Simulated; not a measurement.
Equation of state of tantalum, hcp

Level of theory: DFT, PBE, plane waves (420 eV) with PAW, scalar-relativistic.

The cell is scaled uniformly from the relaxed one, with fractional coordinates and shape fixed. Energies are extrapolated to zero smearing, pressures are those at the given smearing. Magnetic state: spin not included.

```csv
V (Å³/atom),E − E₀ (meV/atom),P (GPa)
16.492,193.6,30.81
17.241,80.0,18.60
17.991,18.5,8.52
18.741,0.0,0.20
19.490,16.9,-6.66
20.240,63.0,-12.32
20.990,133.3,-16.98
```

(1) Fit a third-order Birch-Murnaghan equation.

Results:

(1) V₀ = 18.73 Å³/atom, B₀ = 189 GPa, B₀′ = 3.8.

Time and hardware: 7 timed runs behind this (PBE equation of state; inputs of 2 atoms) took 8.2 to 13 s of wall time each (median 11 s), on one thread (processor not recorded). The program was a development build.
